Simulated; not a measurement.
input.yaml

```yaml
crystal:
  lattice:
    - [0.0, 2.5297724266, 2.5297724266]
    - [2.5297724266, 0.0, 2.5297724266]
    - [2.5297724266, 2.5297724266, 0.0]
  atoms:
    - { symbol: Cr, position: [0.125, 0.125, 0.125], spin: 1.5 }
    - { symbol: Cr, position: [0.875, 0.875, 0.875], spin: -1.5 }
hamiltonian:
  xc: blyp
  pseudopotentials:
    kind: paw
    paw:
      Cr: "pseudopotentials/Cr.paw"
basis:
  ecutwfc: 420
  fft_grid_basis: typed
kpoints:
  mp_grid: { grid: [11, 11, 11], shift: [0, 0, 0] }
magnetization:
  spin_polarized: true
scf:
  occupations: { method: fermi_dirac, width: 0.05 }
relax:
  max_steps: 60
  f_tol: 0.01
  cell: {}
```

Terminal output

```
Engine: dft, aarch64-unknown-linux-gnu
Pseudopotentials: kind: paw
Pseudopotential: Cr, paw, valence charge 14, recommended cutoff 420 eV (normal) 
Functional definition: BLYP
  parameter beta = 0.0042
  parameter a = 0.04918
  parameter b = 0.132
  parameter c = 0.2533
  parameter d = 0.349
  exchange = b88_x(beta = beta)
  correlation = lyp_c(a = a, b = b, c = c, d = d)
Crystal: 2 atoms, lattice volume = 32.380 Å³
Basis set: ecut = 420 eV, 609 PW (Γ), exchange–correlation on 48×48×48 points (8 copies of the dense FFT grid, shifted against one another)
Bands: 20, of which v1, the nominal top of the filled ones, is band 14 counted from 1 (13 counted from 0)
Symmetry: 24 space group operations
Space group: F-43m (ITA 216), of the structure as read, at distance tolerance 3.2e-5 Å
Magnetic group: BNS 227.130 (UNI 1632), of the structure as read, at distance tolerance 3.2e-5 Å
k-points: 56 of 1331 (time reversal used)
Non-local potential: Cr, projectors of the file, l = 0: 3, l = 1: 2, l = 2: 3, l = 3: 1
PAW form: soft (Blöchl's): semilocal exchange-correlation on the pseudo side does not see the compensation charge
PAW frozen core: Cr, regenerated for the run's functional, and the local potential with it (the file was generated under x = pbe(κ = 0.804, μ = 0.2195149727645171), c = pbe(β = 0.06672455060314922))
PAW one-centre angular grid: Cr, 590 points (default); XC on 64 Gauss nodes
Initial density: superposition of atomic densities (chi_scale 0.1, normalization cell)
Starting moments: Σ|m| = 3 μB on 2 of 2 sites
Starting magnetic order: antiferromagnet; an inversion exchanges its spin sublattices: spin-degenerate at every k-point
Initial wavefunctions: pseudopotential atomic-orbital guess
Functional: x = b88, c = lyp
SCF iter   1: F=—  HF=-6767.318341 eV  |F-HF|=—  |Δ(HF+E_count)|=         —  Δρ=5.39e-2 (↑5.39e-2 ↓5.39e-2)  dr2=2.88e0  dr2_m=6.95e-3  M=-0.000 μB ∫|m|=2.389 μB  β_m=0.30  ethr=3.10e-3  ⟨swp⟩=3.1  Hψ=8560  notcnv=0
Mixer restart at iter 1: flushing history
...
SCF iter   5: F=—  HF=-6766.173178 eV  |F-HF|=—  |Δ(HF+E_count)|=   3.74e-7  Δρ=4.86e-6 (↑4.86e-6 ↓4.83e-6)  dr2=1.55e-8  dr2_m=5.55e-9  M=-0.000 μB ∫|m|=5.869 μB  β_m=0.83  ethr=1.04e-10  ⟨swp⟩=2.0  Hψ=2918  notcnv=0
SCF iter   6: F=—  HF=-6766.173179 eV  |F-HF|=—  |Δ(HF+E_count)|=   9.27e-8  Δρ=1.14e-6 (↑1.14e-6 ↓8.40e-7)  dr2=7.19e-10  dr2_m=2.32e-10  M=0.000 μB ∫|m|=5.869 μB  β_m=0.73  ethr=5.55e-11  ⟨swp⟩=3.0  Hψ=3790  notcnv=0
SCF iter   7: F=—  HF=-6766.173178 eV  |F-HF|=—  |Δ(HF+E_count)|=   8.61e-7  Δρ=3.13e-7 (↑8.82e-8 ↓3.13e-7)  dr2=3.59e-11  dr2_m=1.07e-11  M=-0.000 μB ∫|m|=5.869 μB  β_m=0.56  ethr=2.57e-12  ⟨swp⟩=2.0  Hψ=3664  notcnv=0
SCF iter   8: F=—  HF=-6766.173178 eV  |F-HF|=—  |Δ(HF+E_count)|=  6.46e-11  Δρ=9.28e-8 (↑6.56e-8 ↓9.28e-8)  dr2=1.87e-12  dr2_m=1.63e-12  M=-0.000 μB ∫|m|=5.869 μB  β_m=0.78  ethr=1.00e-12  ⟨swp⟩=1.6  Hψ=2469  notcnv=0
SCF iter   9: F=-6766.173178 eV  HF=-6766.173178 eV  |F-HF|=1.82e-12  |Δ(HF+E_count)|=  2.27e-11  Δρ=3.18e-8 (↑3.18e-8 ↓1.43e-8)  dr2=5.92e-13  dr2_m=8.90e-14  M=-0.000 μB ∫|m|=5.869 μB  ethr=1.00e-12  ⟨swp⟩=3.4  Hψ=7435  notcnv=0
SCF 9 converged in 9 iterations: F = -6766.173178 eV  dr2 = 5.92e-13
relax step   9: F+E_penalty+E_count = -6766.17317772 eV  Δ(F+E_penalty+E_count) = -4.860e-4 eV  max|allowed force component| = 3.146e-16 eV/Å  Δτ_max = 0.0000 Å  P = +0.047 GPa  Ω = 41.289 Å³  stress off target by 4.67e-2 GPa  SCF on the basis re-selected at this cell (its energy is not comparable with the rows above)  (9 SCF iters)
basis re-selected at this cell: Δ(F+E_penalty+E_count) = -4.860e-4 eV, ΔP = +0.008 GPa vs the last step (what re-selecting the basis moved, of the pressure what is left beyond the Pulay correction that the steps carried, after the strain that the cell walked since its last selection, with what the two solves' SCF thresholds leave and, on support functions, any second-order correction that the steps lacked; it is no measure of the basis error at this ecutwfc). This SCF's stress stands 4.67e-2 GPa from its target on what of the cell is left free (relax.cell.stress_tol is 5.00e-2 GPa) and its largest allowed force component is 3.15e-16 eV/Å (relax.f_tol is 1.00e-2 eV/Å): within both
SCF converged after 9 iterations
Magnetization: -0.0000 μB (14.0000 up, 14.0000 down)
Absolute magnetization: 5.8689 μB (∫|ρ↑−ρ↓|, with the PAW one-centre terms)
Spin contamination: 2.4636 ħ² per cell (⟨S²⟩ above its minimum at these occupations)
Per-site moments (μB) at R_I (Å): [(2.6331382479864556, 0.9799930105325233), (-2.6331383096510237, 0.9799930105325233)]
Free energy (F): -6766.173178 eV
Harris-Foulkes:  -6766.173178 eV  (|F-HF|=1.82e-12)
Internal energy: -6766.165196 eV  (E = F + TS)
E sigma→0 (E₀):  -6766.169187 eV
Entropy (-TS):   -0.007981 eV (-3.991 meV/atom)
Fermi energy:    9.531396 eV
--- Per-component energies (eV) ---
  E_band       = -526.859445
  E_kinetic    = 687.758964
  E_local      = -3781.273794  (includes V_loc(G=0)·N_el)
  E_nonlocal   = 171.454128
  E_hartree    = 1618.446390
  E_xc         = -271.779663
  E_vxc        = -345.061448  (∫ρ·V_xc dr)
  E_paw        = -2419.778295  (= ΣΔE_a)
  E_vpaw       = -496.630871  (= ΣTr[D̂ρ^β])
  E_aug_tail   = 0.000781  (compensation charges beyond the density's cutoff)
  E_ewald      = -2771.023288
  E_core_change = 0.029581  (= ΣΔE_core)
  E_smearing   = -0.007981  (= −TS)
  E_closure    = 0.000000  (closes the sum)
  Σ components = -6766.173178   (vs F -6766.173178, Δ=0.00e0)
--- Forces (eV/Å), atoms counted from 1 ---
  atom   1  Cr     0.00000000     0.00000000    -0.00000000
  atom   2  Cr    -0.00000000    -0.00000000     0.00000000
  max |Σ_I F_I| component: 1.11e-16 eV/Å
--- Stress (GPa, compression-positive) ---
        0.046711       0.000000       0.000000
        0.000000       0.046711      -0.000000
        0.000000      -0.000000       0.046711
  P = ⅓ Tr σ = 0.0467 GPa (0.467 kbar)
--- Relaxed structure (7 steps of the walk, 7 accepted, 2 SCFs on fresh bases) ---
  F+E_penalty+E_count = -6766.17317772 eV   max|allowed force component| = 3.146e-16 eV/Å   (the final SCF, on the basis selected at the relaxed cell)
  cell:  # Å, volume = 41.2891 Å³
    - [-2.0543770714815514e-32, 2.74326898635105, 2.74326898635105]
    - [2.74326898635105, 6.211642431337956e-33, 2.74326898635105]
    - [2.74326898635105, 2.74326898635105, -3.001645223076868e-32]
  atoms:
    - { symbol: Cr, position: [0.125, 0.125, 0.125] }
    - { symbol: Cr, position: [0.875, 0.875, 0.875] }
```

The BLYP relaxation behind this (2 atoms in its input) needed 35 s of wall time on 2 threads (processor not recorded). The program was a development build.
